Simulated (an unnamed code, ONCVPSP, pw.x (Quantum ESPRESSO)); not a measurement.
**Equation-of-state test of one ONCV potential (silicon (Si))**

```json
{
  "Element": "Si",
  "Generator": "ONCVPSP 4.0.1.1 (patched build)",
  "Type": "optimised norm-conserving Vanderbilt (ONCV)",
  "Functional": "PBE",
  "Relativity": "scalar-relativistic",
  "Frozen core": "[Ne]",
  "Valence charge": "4",
  "Reference configuration": "3s2 3p0.5 (charge +1.5)",
  "Partial waves": "3s: rc 1.75 bohr, ncon 4, nbas 7, qcut 4.2 1/bohr, local; 3p: rc 1.85 bohr, ncon 4, nbas 7, qcut 5.4 1/bohr, 2 projectors, debl 0.8 Ha; d scattering state at 0.17 Ha: rc 1.90 bohr, ncon 4, nbas 8, qcut 5.1 1/bohr, 2 projectors, debl 1.9 Ha",
  "Local potential": "the s channel",
  "Core correction": "Teter function, fcfact 4.5, rcfact 1.8"
}
```

In the d channel the program set the typed energies aside and used 0.050, 1.950 Ha.

Atomic tests: cutoffs needed: 8.0 Ha and 17 Ha (the cutoffs (Ha) at which the residual kinetic energy of the hardest occupied pseudo-wave falls to 1 and 0.1 mHa per electron) The cutoffs count occupied waves only; projector 2 of the d channel, the hardest unoccupied one, needs 25 Ha at the loose tolerance.; ghost test: no bound ghost flagged; no localised positive-energy state flagged; largest excitation error: -63 meV (all-electron minus pseudo) for 3s1 3p3, out of 4 test configurations.

Crystal test: diamond Si in pw.x 7.5, no spin, 8³ k-points, Fermi–Dirac smearing 0.01 Ry, cutoffs 50/200 Ry. The reference is all-electron LAPW (unnamed code) with the same functional, mesh and smearing; V0 and B0 come from Birch–Murnaghan fits to the pressures at five volumes. Errors are pseudo minus all-electron; Δ is the rms difference of the E(V) curves that follow from these fits, minima aligned, over ±6 % about the mean V0. Mesh and smearing are coarse, so the numbers serve the comparison and aren't converged zero-temperature values; the lattice is a test structure that the element need not adopt.

All-electron: a0 = 5.469 Å (V0 = 20.45 Å³/atom), B0 = 88.5 GPa.

Task: How far does the potential miss the all-electron equation of state?

Result: mean pressure error (GPa): +2.96; a0 (Å): 5.529; a0 error (%): +1.10; B0 error (%): -5.4; Δ (meV/atom): 12.8. This is a poor potential for the solid.

```csv
V (Å³/atom),P all-electron (GPa),P pseudo (GPa)
19.440,5.01,8.37
19.951,2.31,5.45
20.463,-0.05,2.89
20.975,-2.12,0.64
21.486,-3.93,-1.34
```

Task: At the middle volume, how do free energy and pressure move when the wave cutoff is lowered (ecutrho kept at four times it)?

Result:

```csv
cutoff (Ry),shift of F (meV/atom),shift of P (GPa)
22,+12.7,-0.13
30,+4.4,-0.07
40,+0.5,+0.01
```

The run at the middle volume (29 k-points, 8 iterations) took about 9.2 s on one core of a shared host (Neoverse-V1, 32 threads, 124 GiB, load 28).
